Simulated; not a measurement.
The calculation used DFT PBE, scalar-relativistic, plane waves, PAW. The final run on the 8-atom cell used 420 eV, a Γ-centred 10×10×4 mesh, 0.02 eV smearing and no spin polarisation.

The zero of energy is the elements' standard structures at the same level (N₂ as a molecule); no fitted shifts are applied.

Q: Propose a candidate for a tetragonal semiconductor made of Al, N and Sc, with a gap near 0.7 eV, a formation energy near −1.27 eV/atom and a density near 4.04 g/cm³, in a cell of 8 atoms. Its symmetry should be P4/mmm (No. 123).

A: ScAl3N4, space group P4/mmm (No. 123). Sc has 6 N at 2.12–2.20 Å, 4 Sc at 3.00 Å and 8 Al at 3.04 Å; Al on a site of symmetry 4mm is surrounded by 1 N at 1.99 Å, 5 N at 2.12–2.17 Å, 8 Al at 2.91–3.00 Å and 4 Sc at 3.04 Å; around Al on a site of symmetry 4/mmm lie 2 N at 1.97 Å and 4 N at 2.12 Å; N on a site of symmetry 4/mmm has 2 Al at 1.99 Å and 4 Al at 2.12 Å; 2 more sites not described.

```cif
data_structure
_symmetry_space_group_name_H-M 'P 1'
_symmetry_Int_Tables_number 1
_cell_length_a 2.9951
_cell_length_b 2.9951
_cell_length_c 8.3286
_cell_angle_alpha 90.000
_cell_angle_beta 90.000
_cell_angle_gamma 90.000
_cell_volume 74.71
loop_
_atom_site_label
_atom_site_type_symbol
_atom_site_fract_x
_atom_site_fract_y
_atom_site_fract_z
_atom_site_occupancy
Sc1 Sc 0.50000 0.50000 0.50000 1
Al1 Al 0.00000 0.00000 0.76109 1
Al2 Al 0.50000 0.50000 0.00000 1
Al3 Al 0.00000 0.00000 0.23891 1
N1 N 0.00000 0.00000 0.00000 1
N2 N 0.50000 0.50000 0.23602 1
N3 N 0.00000 0.00000 0.50000 1
N4 N 0.50000 0.50000 0.76398 1
```

| Item | Value |
| --- | --- |
| Volume per atom | 9.34 Å³ |
| Density | 4.04 g/cm³ |
| Energy over the elements | −1.269 eV/atom |
| Gap on the 10×10×4 mesh of the 8-atom cell | 0.74 eV |

The cell was found from a structure generator's guess, not taken from experiment. Other answers may fit too; this one was computed.

Kohn–Sham gaps at this level usually fall short of measured ones. Symmetry constrained the relaxation, so the result can be a saddle point. Another cell of ScAl3N4 relaxed alike, in P-4m2, lies 78 meV/atom lower, so this cell isn't the stable form at this level.

Wall-clock times with 8 atoms in the input, where recorded: PBE single point, 1.9 s; PBE cell relaxation (3 runs), 16 to 19 s each. They ran on one thread of Intel Xeon 6975P-C (Granite Rapids). Launch command: `dft run input.yaml --threads 1 --pin off --max-ram 2560MiB --backend cpu --events-out ev --progress --plain --runs-dir out`. This isn't a like-for-like benchmark. The hosts were shared, so the times are rough. The program was a development build.
